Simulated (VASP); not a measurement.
# PrTe (Fm-3m) in VASP: notebook

Runs on PrTe. Level: LDA. Tasks: single point.

Program: VASP 6.6.1. These are calculated values, not measurements. Logs are shortened: lines on timing, memory, paths and dates and some standing lists are left out, and cuts for length are marked.

## (1) The crystal as given

The structure is cubic, space group Fm-3m (No. 225). The conventional cell has a = 6.317 Å, b = 6.317 Å, c = 6.317 Å, α = 90.00°, β = 90.00°, γ = 90.00°. Pr (site symmetry m-3m) is surrounded by 6 Te at 3.16 Å. Te (site symmetry m-3m) has 6 Pr at 3.16 Å as nearest neighbours.

The cell comes from a database or a generator and needn't be the stable form of this composition.

## (2) Single point, LDA, collinear spin, typed start

INCAR

```
SYSTEM = PrTe
ALGO = Fast ; EDIFF = 1E-7
ENCUT = 520 ; GGA = CA
ISIF = 2 ; ISMEAR = 0
ISPIN = 2 ; LASPH = .True.
LCHARG = .False. ; LMAXMIX = 6
LORBIT = 11 ; LREAL = .False.
LWAVE = .False. ; MAGMOM = 2 0
NBANDS = 20 ; NELM = 150
PREC = Accurate ; SIGMA = 0.05
```

KPOINTS

```
k-points
0
Gamma
  5 5 5
  0 0 0
```

POSCAR

```
PrTe
1.0
    0.0000000000      3.1586008300      3.1586008300
    3.1586008300      0.0000000000      3.1586008300
    3.1586008300      3.1586008300      0.0000000000
Pr Te
1 1
Direct
    0.5000000000      0.5000000000      0.5000000000
    0.0000000000      0.0000000000      0.0000000000
```

Potentials or basis: VASP PAW PBE potentials, release 64 (Pr, Te).

On the command line:

```console
$ cat potpaw_PBE.64/Pr/POTCAR potpaw_PBE.64/Te/POTCAR > POTCAR
$ mpirun -np 1 vasp_std > vasp.out
```

OUTCAR:

```text
SYSTEM = PrTe
   EDIFF = 1E-7
   ENCUT = 520
   GGA = CA
   ISIF = 2
   ISMEAR = 0
   ISPIN = 2
   LASPH = .True.
   LORBIT = 11
   LREAL = .False.
   NELM = 150
   PREC = Accurate

 ion  position               nearest neighbor table
   1  0.500  0.500  0.500-   2 3.16   2 3.16   2 3.16   2 3.16   2 3.16   2 3.16
   2  0.000  0.000  0.000-   1 3.16   1 3.16   1 3.16   1 3.16   1 3.16   1 3.16

  LATTYP: Found a face centered cubic cell.
 ALAT       =     6.3172016600

  Lattice vectors:

 A1 = (   0.0000000000,   3.1586008300,   3.1586008300)
 A2 = (   3.1586008300,   0.0000000000,   3.1586008300)
 A3 = (   3.1586008300,   3.1586008300,   0.0000000000)

Analysis of symmetry for initial positions (statically):
=====================================================================
 Subroutine PRICEL returns:
 Original cell was already a primitive cell.

 Routine SETGRP: Setting up the symmetry group for a
 face centered cubic supercell.

 Subroutine GETGRP returns: Found 48 space group operations
 (whereof 48 operations were pure point group operations)
 out of a pool of 48 trial point group operations.

The static configuration has the point symmetry O_h .

Analysis of symmetry for dynamics (positions and initial velocities):
=====================================================================
 Subroutine PRICEL returns:
 Original cell was already a primitive cell.

 Routine SETGRP: Setting up the symmetry group for a
 face centered cubic supercell.

 Subroutine GETGRP returns: Found 48 space group operations
 (whereof 48 operations were pure point group operations)
 out of a pool of 48 trial point group operations.

The dynamic configuration has the point symmetry O_h .

Analysis of structural, dynamic, and magnetic symmetry:
=====================================================================
 Subroutine PRICEL returns:
 Original cell was already a primitive cell.

 Routine SETGRP: Setting up the symmetry group for a
 face centered cubic supercell.

 Subroutine GETGRP returns: Found 48 space group operations
 (whereof 48 operations were pure point group operations)
 out of a pool of 48 trial point group operations.

The overall configuration has the point symmetry O_h .

 Subroutine INISYM returns: Found 48 space group operations
 (whereof 48 operations are pure point group operations),
 and found     1 'primitive' translations

----------------------------------------------------------------------------------------
[... 103 lines left out ...]
   GGA     = CA    functional components
   LHFCALC =     F    Hartree Fock is set to
   AEXX    =    0.0000 exact exchange contribution
   IVDW    =     0    specifies the selected vdW correction
   LEPSILON=     F    determine dielectric tensor
   LRPA    =     F    only Hartree local field effects (RPA)
 spin polarized calculation
 RMM-DIIS sequential band-by-band and
 Gauss-broadening in eV      SIGMA  =   0.05
  energy-cutoff  :      520.00
  volume of cell :       63.03
 maximum number of plane-waves:      1714
 NGX is ok and might be reduce to    36
   NGX = 17   NGY = 17   NGZ = 17

 number of electron      18.9999998 magnetization       2.5559232

 Free energy of the ion-electron system (eV)
  ---------------------------------------------------
  ext. energy  EPLUGINS =         0.00000000
  ---------------------------------------------------
  free energy    TOTEN  =       -12.94440991 eV

  energy without entropy =      -12.92628554  energy(sigma->0) =      -12.93534772

 E-fermi :   7.0383     XC(G=0): -10.0524

 val. band max:        7.0371321475   @ k =   0.2000   0.2000   0.0000
 cond. band min:       7.0490369053   @ k =  -0.4000   0.4000   0.2000
 fundamental gap:      0.0119047578
 Fermi energy:         7.0383282765

 spin component 1

 k-point     1 :       0.0000    0.0000    0.0000
  band No.  band energies     occupation
      1     -29.0499      1.00000
      2     -11.1661      1.00000
      3     -11.1661      1.00000
      4     -11.1661      1.00000
      5      -5.2355      1.00000
      6       4.9199      1.00000
[... 206 lines left out ...]
      6       2.8625      1.00000
[... 12 lines left out ...]
     19      10.3158      0.00000
     20      11.1019      0.00000
 Fermi energy:         7.0383282765

 spin component 2

 k-point     1 :       0.0000    0.0000    0.0000
  band No.  band energies     occupation
      1     -28.0570      1.00000
      2     -10.3816      1.00000
      3     -10.3816      1.00000
      4     -10.3816      1.00000
      5      -5.1869      1.00000
      6       5.1013      1.00000
[... 219 lines left out ...]
     19      10.7877      0.00000
     20      11.4983      0.00000

------------------------ aborting loop because EDIFF is reached ----------------------------------------

  FORCE on cell =-STRESS in cart. coord.  units (eV):
  Direction    XX          YY          ZZ          XY          YZ          ZX
  --------------------------------------------------------------------------------------
  -------------------------------------------------------------------------------------
  Total       -0.9765682     -0.9765682     -0.9765682     -0.0000000     -0.0000000      0.0000000
  in kB      -24.8255537    -24.8255537    -24.8255537     -0.0000000     -0.0000000      0.0000000
  external PRESSURE =     -24.8255537 kB  Pullay stress =       0.0000000 kB

 VOLUME and BASIS-vectors are now :
 -----------------------------------------------------------------------------
  energy-cutoff  :      520.00
  volume of cell :       63.03
      direct lattice vectors                 reciprocal lattice vectors
     0.000000000  3.158600830  3.158600830    -0.158297939  0.158297939  0.158297939
     3.158600830  0.000000000  3.158600830     0.158297939 -0.158297939  0.158297939
     3.158600830  3.158600830  0.000000000     0.158297939  0.158297939 -0.158297939

 POSITION                                       TOTAL-FORCE (eV/Angst)
 -----------------------------------------------------------------------------------
      3.15860      3.15860      3.15860         0.000000     -0.000000     -0.000000
      0.00000      0.00000      0.00000        -0.000000      0.000000      0.000000
 -----------------------------------------------------------------------------------
    total drift:                                0.000000      0.000000      0.000000

  FREE ENERGIE OF THE ION-ELECTRON SYSTEM (eV)
  ---------------------------------------------------
  free  energy   TOTEN  =       -12.9444099063 eV

  energy  without entropy=      -12.9262855356  energy(sigma->0) =      -12.93534772

 total charge

# of ion       s       p       d       f       tot
--------------------------------------------------
    1        1.944   5.315   0.470   2.265   9.994
    2        1.350   2.124   0.035   0.000   3.510
--------------------------------------------------
tot          3.294   7.439   0.505   2.265  13.504

 magnetization (x)

# of ion       s       p       d       f       tot
--------------------------------------------------
    1       -0.009  -0.027   0.068   2.172   2.204
    2       -0.004  -0.033   0.012   0.000  -0.025
--------------------------------------------------
tot         -0.013  -0.060   0.080   2.172   2.179
```

stdout:

```text
POSCAR found type information on POSCAR PrTe
 POSCAR found :  2 types and       2 ions
 scaLAPACK will be used
 -----------------------------------------------------------------------------
|                                                                             |
|                                                                             |
|     You enforced a specific xc type in the INCAR file but a different       |
|     I HOPE YOU KNOW WHAT YOU ARE DOING!                                     |
|                                                                             |
 -----------------------------------------------------------------------------

 LDA part: xc-table for (Slater(with rela. corr.)+CA(PZ))
 , standard interpolation
 POSCAR, INCAR and KPOINTS ok, starting setup
 FFT: planning ... GRIDC
 FFT: planning ... GRID_SOFT
 FFT: planning ... GRID
 WAVECAR not read
 entering main loop
WARNING in EDDRMM: call to ZHEGV failed, returncode =   8  4      8
WARNING in EDDRMM: call to ZHEGV failed, returncode =   8  4      4
 num prob RMM:  28    -0.129443641533E+02   -0.10372E-04   -0.10044E-04  1149   0.276E-02    0.284E-02
WARNING in EDDRMM: call to ZHEGV failed, returncode =   6  3     13
WARNING in EDDRMM: call to ZHEGV failed, returncode =   8  4      4
WARNING in EDDRMM: call to ZHEGV failed, returncode =   6  3     12
WARNING in EDDRMM: call to ZHEGV failed, returncode =   8  4      4
 num prob RMM:  44    -0.129444076714E+02   -0.57924E-06   -0.56584E-06   778   0.712E-03    0.168E-02
 num prob RMM:  47    -0.129444088091E+02   -0.30307E-06   -0.30004E-06   721   0.564E-03    0.173E-02
 num prob RMM:  49    -0.129444092931E+02   -0.19112E-06   -0.21433E-06   703   0.502E-03    0.171E-02
```

Run time: 2.7 min. Hardware: 1 thread of Intel Xeon Platinum 8375C at 2.90GHz (Ice Lake), shared host; peak memory 0.21 GiB.

What came out:

```
Free energy                                           : -12.9444 eV
Pressure                                              : -2.5 GPa
Band gap on the k mesh                                : none (metal or under the smearing width)
Net moment                                            : 2.56 μB per cell
Site moments                                          : Pr +2.20; Te -0.03 μB
Valence electrons inside the program's atomic spheres : Pr 9.99; Te 3.51
```

Caveat: the magnetic or orbital state may not be the lowest; the PAW data sets were made with another functional, which shifts forces and pressure a little; spin-orbit coupling is left out, which moves the levels of the heavy elements; without U or exact exchange the f levels are misplaced, which can shift volumes. The state reached can hang on the start; a lower one may exist.

## (3) Single point, LDA, collinear spin, twin_end start

INCAR

```
SYSTEM = PrTe
ALGO     = Fast           ! electronic algorithm
EDIFF    = 1E-6           ! SCF threshold, eV
ENCUT    = 520            ! plane-wave cutoff, eV
GGA      = CA             ! functional
ISIF     = 2              ! what is computed and relaxed
ISMEAR   = 0              ! smearing method
ISPIN    = 2              ! spin polarisation
LASPH    = .True.         ! aspherical terms in the spheres
LCHARG   = .True.         ! write CHGCAR
LELF     = .True.         ! ELF
LMAXMIX  = 6              ! l up to which the mixer works
LORBIT   = 11             ! projections on sites
LREAL    = .False.        ! projectors in reciprocal space
LVHAR    = .True.       
LWAVE    = .False.        ! write WAVECAR
MAGMOM   = 2.56 -0.02     ! initial moments
NBANDS   = 20             ! bands
NELM     = 150            ! most SCF steps
PREC     = Accurate       ! precision mode
SIGMA    = 0.05           ! smearing width, eV
```

KPOINTS is that of step 2.

POSCAR is that of step 2.

Potentials or basis: VASP PAW PBE potentials, release 64 (Pr, Te).

On the command line:

```console
$ cat potpaw_PBE.64/Pr/POTCAR potpaw_PBE.64/Te/POTCAR > POTCAR
$ mpirun -np 1 vasp_std > vasp.out
```

Wall time 2 min (1 thread of Intel Xeon Platinum 8375C at 2.90GHz (Ice Lake), shared host); peak memory 0.2 GiB.

It converged, with:

* Free energy: -12.9444 eV
* Pressure: -2.5 GPa
* Band gap on the k mesh: none (metal or under the smearing width)
* Net moment: 2.56 μB per cell
* Site moments: Pr +2.20; Te -0.03 μB
* Valence electrons inside the program's atomic spheres: Pr 9.99; Te 3.51

Levels at points of the mesh, in eV from the Fermi level:
Spin up:
```csv
k point,band 9,band 10,band 11,band 12,band 13,band 14
"(0.00, 0.00, 0.00)",0.04,0.07,0.07,0.07,0.21,0.21
```
Spin down:
```
           k point  band 5  band 6  band 7  band 8  band 9  band 10  band 11  band 12
(0.00, 0.00, 0.00)  -12.23   -1.94   -1.94   -1.94    0.55     0.55     0.55     1.12
```

Caveat: the magnetic or orbital state may not be the lowest; the PAW data sets were made with another functional, which shifts forces and pressure a little; spin-orbit coupling is left out, which moves the levels of the heavy elements; without U or exact exchange the f levels are misplaced, which can shift volumes.
